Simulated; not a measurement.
The elements of this relaxed trial crystal are hidden behind letters.

```
lattice vectors (Å)
   1.5560   -7.7335    0.0000
   1.5560    7.7335    0.0000
   0.0000    0.0000    3.1804
fractional positions
X 0.0000 0.0000 0.0000
Z 0.6499 0.3501 0.5000
Z 0.3501 0.6499 0.5000
Q 0.8550 0.1450 0.0000
Q 0.1450 0.8550 0.0000
```

Method: DFT PBE, scalar-relativistic, plane waves, PAW. Settings of the last relaxation (5-atom cell): 420 eV, 12×12×12 k points, Gaussian smearing of 0.10 eV, no spin polarisation.

| Property | Result |
| --- | --- |
| Space group | Cmmm (No. 65) |
| Conventional cell | a = 3.112 Å, b = 15.467 Å, c = 3.180 Å |
| Volume per atom | 15.31 Å³ |
| Density | 5.09 g/cm³ |
| Formation energy | −0.95 eV/atom |
| Gap on the 12×12×12 mesh of the 5-atom cell | 0 eV (a metal) |

Energies are uncorrected and count from the elements' standard states at the same level.

Question: X is an s-block element of period 3, Z is a d-block element of period 5 and Q is a p-block element of period 2. Which elements are they?

Answer: X = Mg, Z = Zr, Q = N, so the formula is MgZr2N2. Density times volume gives a mean mass of 5.09 × 15.31/1.6605 = 46.9 u per atom, and this set has 47.0 u. Among the elements that the hints allow, noble gases aside, only these give it. Around Mg lie 2 N at 2.24 Å, 4 Mg at 3.11–3.18 Å and 8 Zr at 3.21 Å; around Zr lie 4 N at 2.23 Å, 4 Zr at 3.11–3.18 Å and 4 Mg at 3.21 Å; around N lie 4 Zr at 2.23 Å and 1 Mg at 2.24 Å.

Symmetry constrained the relaxation, so the result can be a saddle point. Another cell of MgZr2N2 relaxed alike, in I4/mmm, lies 0.30 eV/atom lower, so this cell isn't the stable form at this level.

Wall time of the runs with 5 atoms in the input, where recorded: PBE single point (2 runs), 3.9 to 16 s each; PBE cell relaxation (3 runs), 65 s to 3.1 min each. They ran on one thread of Intel Xeon Platinum 8488C (Sapphire Rapids). Launch command: `dft run input.yaml --threads 1 --pin off --max-ram 2560MiB --backend cpu --events-out ev --progress --plain --runs-dir out`. Each time covers all that its run computed. The hosts were shared, so the times are rough. The program was a development build.
